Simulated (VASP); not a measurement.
# SnS2 (1T (CdI2) bulk): one LDA single-point calculation in two programs

```
Sn S
1.0
     3.66075    0.00000    0.00000
    -1.83038    3.17031    0.00000
     0.00000    0.00000    5.96178
Sn S
1 2
Direct
  0.00000 0.00000 0.00000
  0.33333 0.66667 0.24559
  0.66667 0.33333 0.75441
```

The two codes use different PAW datasets and cutoffs. VASP's cell holds 26 valence electrons and the unnamed code's 26. LDA means the Perdew–Zunger form with relativistic exchange in VASP and the Perdew–Wang form in the unnamed code. The unnamed code's stress includes a Pulay correction; VASP's doesn't.

Cutoffs: 520 eV in VASP, 420 eV in the unnamed code. k meshes: 12×12×4 and 12×12×4.

```csv
,VASP,unnamed code
gap between bands v and c,1.30 eV,1.27 eV
least direct gap,1.74 eV,1.69 eV
pressure,-1.7 GPa,-1.7 GPa
largest force,0.04 eV/Å,0.04 eV/Å
```

Band v is the last that the valence electrons fill when counted band by band, and c is the next. Levels in eV from the top of v, the unnamed code:

```tsv
point	v−1	v	c	c+1
Γ	-0.34	-0.01	1.68	3.44
M	-0.97	-0.28	1.54	4.29
K	-1.32	-1.32	1.96	6.83
A	-0.22	-0.22	2.84	3.50
L	-0.70	-0.59	1.34	4.52
H	-0.35	-0.35	2.91	5.27
```

VASP:

```
point    v−1      v     c   c+1
    Γ  -0.33  -0.01  1.73  3.46
    M  -0.97  -0.28  1.57  4.32
    K  -1.32  -1.32  1.98  6.86
    A  -0.21  -0.21  2.88  3.52
    L  -0.69  -0.58  1.36  4.54
    H  -0.35  -0.35  2.94  5.29
```

Forces (eV/Å), VASP:

```json
{"atom": "Sn", "Fx": "0.000", "Fy": "0.000", "Fz": "0.000"}
{"atom": "S", "Fx": "0.000", "Fy": "0.000", "Fz": "-0.039"}
{"atom": "S", "Fx": "0.000", "Fy": "0.000", "Fz": "0.039"}
```

unnamed code:

| atom | Fx | Fy | Fz |
| --- | --- | --- | --- |
| Sn | 0.000 | 0.000 | 0.000 |
| S | 0.000 | 0.000 | -0.038 |
| S | 0.000 | 0.000 | 0.038 |

Cost: the LDA single point behind this (3 atoms in its input) took 78 s of wall time on one MPI rank of Intel Xeon Platinum 8488C. Command: `mpirun -np 1 vasp_std`. The host was shared, so the time is rough.
